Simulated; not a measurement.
Input

```yaml
crystal:
  lattice:
    - [2.8158885619, 0.0, 0.0]
    - [0.0, 2.8158885619, 0.0]
    - [0.0, 0.0, 2.8158885619]
  atoms:
    - { symbol: Au, position: [0.0, 0.0, 0.0] }
hamiltonian:
  xc: blyp
  pseudopotentials:
    kind: paw
    paw:
      Au: "pseudopotentials/Au.paw"
basis:
  ecutwfc: 420
  fft_grid_basis: typed
kpoints:
  mp_grid: { grid: [13, 13, 13], shift: [0, 0, 0] }
magnetization:
  spin_polarized: false
scf:
  occupations: { method: fermi_dirac, width: 0.1 }
  lower_state_search: "off"
output:
  stress: true
```

Terminal output

```
Engine: dft, aarch64-unknown-linux-gnu
Pseudopotentials: kind: paw
Pseudopotential: Au, paw, valence charge 19, recommended cutoff 420 eV (normal) 
Functional definition: BLYP
  parameter beta = 0.0042
  parameter a = 0.04918
  parameter b = 0.132
  parameter c = 0.2533
  parameter d = 0.349
  exchange = b88_x(beta = beta)
  correlation = lyp_c(a = a, b = b, c = c, d = d)
Crystal: 1 atoms, lattice volume = 22.328 Å³
Basis set: ecut = 420 eV, 461 PW (Γ), exchange–correlation on 40×40×40 points (8 copies of the dense FFT grid, shifted against one another)
Bands: 14, of which v1, the nominal top of the filled ones, is band 10 counted from 1 (9 counted from 0)
Symmetry: 48 space group operations
Space group: Pm-3m (ITA 221), of the structure as read, at distance tolerance 2.8e-5 Å
k-points: 84 of 2197
Non-local potential: Au, projectors of the file, l = 0: 3, l = 1: 2, l = 2: 2, l = 3: 1
PAW form: soft (Blöchl's): semilocal exchange-correlation on the pseudo side does not see the compensation charge
PAW frozen core: Au, regenerated for the run's functional, and the local potential with it (the file was generated under x = pbe(κ = 0.804, μ = 0.2195149727645171), c = pbe(β = 0.06672455060314922))
PAW one-centre angular grid: Au, 590 points (default); XC on 64 Gauss nodes
Initial density: superposition of atomic densities (neutral atoms: chi_scale 0, normalization atom), corrected by the library's trained network
Initial wavefunctions: pseudopotential atomic-orbital guess
Functional: x = b88, c = lyp
SCF iter   1: F=—  HF=-13175.996827 eV  |F-HF|=—  |Δ(HF+E_count)|=         —  Δρ=4.70e-3  dr2=7.09e-3  ethr=1.77e-3  ⟨swp⟩=5.1  Hψ=6039  notcnv=0
SCF iter   2: F=—  HF=-13175.996005 eV  |F-HF|=—  |Δ(HF+E_count)|=   8.23e-4  Δρ=2.61e-3  dr2=2.11e-3  ethr=3.73e-5  ⟨swp⟩=1.0  Hψ=1848  notcnv=0
SCF iter   3: F=—  HF=-13175.995740 eV  |F-HF|=—  |Δ(HF+E_count)|=   2.65e-4  Δρ=4.14e-4  dr2=4.43e-5  ethr=1.11e-5  ⟨swp⟩=2.0  Hψ=1554  notcnv=0
SCF iter   4: F=—  HF=-13175.995767 eV  |F-HF|=—  |Δ(HF+E_count)|=   2.69e-5  Δρ=1.30e-4  dr2=3.40e-6  ethr=2.33e-7  ⟨swp⟩=2.0  Hψ=1630  notcnv=0
iter 5 did not close the SCF: its close was put off for the readings that it lacked (scf_convergence_deferred on its scf_iter line)
SCF iter   5: F=-13175.995766 eV  HF=-13175.995766 eV  |F-HF|=1.15e-9  |Δ(HF+E_count)|=   3.28e-7  Δρ=4.31e-6  dr2=4.68e-9  ethr=1.79e-8  ⟨swp⟩=2.2  Hψ=1707  notcnv=0
SCF iter   6: F=-13175.995766 eV  HF=-13175.995766 eV  |F-HF|=6.91e-11  |Δ(HF+E_count)|=  7.79e-10  Δρ=5.76e-7  dr2=2.92e-11  ethr=2.46e-11  ⟨swp⟩=1.4  Hψ=3522  notcnv=0
SCF 1 converged in 6 iterations: F = -13175.995766 eV  dr2 = 2.92e-11
SCF converged after 6 iterations
Free energy (F): -13175.995766 eV
Harris-Foulkes:  -13175.995766 eV  (|F-HF|=6.91e-11)
Internal energy: -13175.986045 eV  (E = F + TS)
E sigma→0 (E₀):  -13175.990905 eV
Entropy (-TS):   -0.009722 eV (-9.722 meV/atom)
Fermi energy:    14.349893 eV
--- Per-component energies (eV) ---
  E_band       = -307.347877
  E_kinetic    = 604.464428
  E_local      = -2190.145016  (includes V_loc(G=0)·N_el)
  E_nonlocal   = 71.369062
  E_hartree    = 917.934269
  E_xc         = -224.207185
  E_vxc        = -269.701282  (∫ρ·V_xc dr)
  E_paw        = -9736.648229  (= ΣΔE_a)
  E_vpaw       = -359.204754  (= ΣTr[D̂ρ^β])
  E_aug_tail   = 0.001311  (compensation charges beyond the density's cutoff)
  E_ewald      = -2618.896979
  E_core_change = 0.142292  (= ΣΔE_core)
  E_smearing   = -0.009722  (= −TS)
  E_closure    = -0.000000  (closes the sum)
  Σ components = -13175.995766   (vs F -13175.995766, Δ=0.00e0)
--- Stress (GPa, compression-positive) ---
        0.009740      -0.000000       0.000000
        0.000000       0.009740       0.000000
        0.000000       0.000000       0.009740
  P = ⅓ Tr σ = 0.0097 GPa (0.097 kbar)
```

Cost: the BLYP equation of state behind this took 0.85 s (wall time) on 2 threads of Arm Neoverse V1. The host was shared, so the time is rough. The program was a development build.
